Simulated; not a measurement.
These are results of DFT PBE, scalar-relativistic, plane waves, PAW, and for the lanthanide a 4f-in-core norm-conserving potential, in the program, not measurements. Cutoff 690 eV, Γ-centred meshes of about 0.25 Å⁻¹ or finer for metals and 0.3 Å⁻¹ for insulators (2π included), Gaussian smearing. No spin polarisation.

Temperature and zero-point effects are left out.

Two forms of TbHgB4 were relaxed alike.

1. Space group Pmmm (No. 47), orthorhombic, a = 3.260 Å, b = 4.009 Å, c = 5.408 Å. Tb is surrounded by 12 B at 2.71–2.74 Å and 4 Hg at 3.16 Å; B on its first site has 3 B at 1.81–1.87 Å, 2 Hg at 2.69 Å and 4 Tb at 2.74 Å; B on its second site is surrounded by 1 B at 1.75 Å, 2 B at 1.87 Å, 2 Tb at 2.71 Å and 4 Hg at 2.73 Å; around Hg lie 12 B at 2.69–2.73 Å and 4 Tb at 3.16 Å.

2. Space group Immm (No. 71), orthorhombic, a = 3.218 Å, b = 5.309 Å, c = 8.418 Å. Tb has 12 B at 2.71–2.81 Å and 4 Hg at 3.10 Å; B has 2 B at 1.78 Å, 1 B at 1.94 Å, 1 Hg at 2.59 Å, 3 Tb at 2.71–2.81 Å and 2 Hg at 2.93 Å; around Hg lie 4 B at 2.59 Å, 8 B at 2.93 Å and 4 Tb at 3.10 Å.

Question: Which placement of the atoms is lower in energy, and by how much?

Answer: Cell 2 is lower, by 72 meV/atom. The two share one framework of sites and differ in which element sits where. Cell 1 has space group Pmmm (No. 47), 11.8 Å³/atom and no gap on its mesh; cell 2 has space group Immm (No. 71), 12.0 Å³/atom and no gap. Counting B atoms around Hg and Tb (those within 1.25 times the shortest such distance or 1.15 times the sum of covalent radii; a plus sign parts nearer from farther groups; the shortest distance is added where it is long for a bond), cell 1 has Tb 12, Hg 12 from 2.7 Å and cell 2 has Tb 12, Hg 4+8 from 2.6 Å. Cell 1 and cell 2 both hold B–B nets. Both come from trial cells of a structure search.

These runs have no spin–orbit coupling, which can matter for Hg. With atoms moved at random, cell 1 (by 14 meV/atom) fell into a lower structure. Cell 2 had no clear such test and can be a saddle point.

The lanthanide is trivalent by construction, without f bands, f moments or other valences.

Wall time of the runs, where recorded: PBE cell relaxation (2 runs, 6 atoms), 65 s to 2.1 min each on one thread; PBE phonon run, 5.2 min on 3 threads. They ran on AMD EPYC 9R45 (Zen 5). Launch command of the longest: `dft run input.yaml --threads 3 --pin off --max-ram 8448MiB --backend cpu --events-out ev --progress --plain --runs-dir out`. This isn't a like-for-like benchmark. The hosts were shared, so the times are rough. The program was a development build.
